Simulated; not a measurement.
## ThGe2 in the AlB2-type structure

Method: LDA, scalar-relativistic; no spin polarisation; PAW, 420 eV, 8×8×8 k-mesh, Gaussian smearing of 0.05 eV; PAW files: the program's generated set soft_2.

```cif
data_structure
_symmetry_space_group_name_H-M 'P6/mmm'
_symmetry_Int_Tables_number 191
_cell_length_a 4.3409
_cell_length_b 4.3409
_cell_length_c 3.9771
_cell_angle_alpha 90.000
_cell_angle_beta 90.000
_cell_angle_gamma 120.000
_cell_volume 64.90
loop_
_atom_site_label
_atom_site_type_symbol
_atom_site_symmetry_multiplicity
_atom_site_Wyckoff_symbol
_atom_site_fract_x
_atom_site_fract_y
_atom_site_fract_z
_atom_site_occupancy
Th1 Th 1 a 0.00000 0.00000 0.00000 1
Ge1 Ge 2 d 0.33333 0.66667 0.50000 1
```

The start was a prototype's sites filled with these elements, not a measured cell.

The cell above was scaled in volume, and shape and atoms were relaxed at each volume within its symmetry. Energies are counted from the cell above.

Cell and atoms are those of this level's equilibrium.

| V (Å³/atom) | ΔE (meV/atom) | P from the stress (GPa) |
| --- | --- | --- |
| 20.768 | 12.34 | 4.57 |
| 21.201 | 3.13 | 2.22 |
| 21.634 | 0.00 | 0.10 |
| 22.067 | 2.28 | -1.82 |
| 22.499 | 9.54 | -3.56 |

Q: Do the energies and the pressures agree? Compare −ΔE/ΔV between neighbouring points (1 meV/Å³ = 0.1602 GPa) with the mean of their pressures.

A: 
```
interval (Å³/atom)  −ΔE/ΔV (GPa)  mean P (GPa)
    20.77 to 21.20           3.4           3.4
    21.20 to 21.63           1.2           1.2
    21.63 to 22.07          -0.8          -0.9
    22.07 to 22.50          -2.7          -2.7
```
They differ by 0.02 GPa at most.

Q: What do the two routes give for V0, B0 and B0′?

A: A third-order Birch–Murnaghan fit of the energies: V0 = 21.66 Å³/atom, B0 = 100 GPa, B0′ = 4.1. A polynomial of P in ln V, with B = −dP/d ln V at P = 0: V0 = 21.66 Å³/atom, B0 = 100 GPa, B0′ = 3.9.

B0·V0 = 100.5 GPa × 21.66 Å³ = 13.59 eV/atom sets the scale: near the minimum ΔE ≈ ½ B0 V0 x², with x = V/V0 − 1, and a pressure of 1.0 GPa squeezes the volume by about 1 %. At the ends of the curve: x = −4.1 % predicts 11.5 meV/atom and the run gives 12.3; x = +3.9 % predicts 10.2 meV/atom and the run gives 9.5. Compression costs more and expansion less than the parabola says, since the crystal stiffens as it shrinks; B0′ measures that.

No spin–orbit coupling, a notable omission for heavy elements. The run is a metal.

Wall times with 3 atoms in the input, where recorded: LDA fixed-volume relaxation (4 runs), 4.8 to 6.7 s each; LDA single point, 7.7 s. They ran on 4 threads (processor not recorded). The times give a sense of scale, and aren't a controlled comparison. The program was a development build.
